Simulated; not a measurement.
**Field gradients at the nuclei in AlHO2**

The cell is a Materials Project structure (computed, not necessarily an observed phase) whose atoms were relaxed with PBE, the cell held.

```cif
data_AlHO2
_symmetry_space_group_name_H-M 'Pnma'
_symmetry_Int_Tables_number 62
_cell_length_a 9.3871
_cell_length_b 2.8380
_cell_length_c 4.3860
_cell_angle_alpha 90.000
_cell_angle_beta 90.000
_cell_angle_gamma 90.000
loop_
_atom_site_label
_atom_site_type_symbol
_atom_site_symmetry_multiplicity
_atom_site_Wyckoff_symbol
_atom_site_fract_x
_atom_site_fract_y
_atom_site_fract_z
Al Al 4 c 0.3573 0.2500 0.4497
H H 4 c 0.5931 0.2500 0.0855
O9 O 4 c 0.6962 0.2500 0.7997
O13 O 4 c 0.5553 0.2500 0.3027
```

One atom of each set is listed.

Level of theory: DFT, r2SCAN, plane waves and PAW, scalar-relativistic, 500 eV cutoff, Γ-centred 3×8×5 k-points, Fermi–Dirac smearing 0.02 eV.

C_Q = eQV_zz/h, which is 24.18 MHz for Q = 1 b and V_zz = 10²¹ V/m²; η = (V_xx − V_yy)/V_zz.

²⁷Al: I = 5/2, Q = 146.6 mb; H-2: I = 1, Q = 2.858 mb; O-17: I = 5/2, Q = -25.58 mb. Nuclear quadrupole moments: year-2017 set (Pyykkö).

```
site  atoms                                         first shell  V_zz (10²¹ V/m²)     η  C_Q (MHz)
  Al      4                                  6 O at 1.86–1.97 Å              0.70  0.64       2.47
   H      4                   1 O at 1.02 Å; also 1 O at 1.58 Å              2.19  0.03      0.152
  O9      4        3 Al at 1.86–1.87 Å; also 3 H at 1.58–2.61 Å             -2.73  0.54       1.69
 O13      4  1 H at 1.02 Å, 3 Al at 1.97 Å; also 1 Al at 3.04 Å              8.04  0.11      -4.97
```

At H V_zz points along its bond to O (within 4°). At O9 V_zz stands upright on the plane through its three neighbours (within 5°). At O13 V_zz points along its shortest bond, to H (within 4°).

The largest force is 0.4 eV/Å, so the atoms aren't at the calculated equilibrium and relaxing them would move these values. With these PAW files V_zz is typically within 2 to 3 % of all-electron values, but misses above 10 % occur on Al.

Hardware: 1 thread of Intel Xeon Platinum 8375C CPU @ 2.90GHz (Ice Lake) (x86_64; 16 cores open to the job, memory cap 2.5 GiB, no GPU), a shared host with a load of 0.4 a core. Wall time 24 s, CPU time 24 s, peak memory 0.73 GiB.
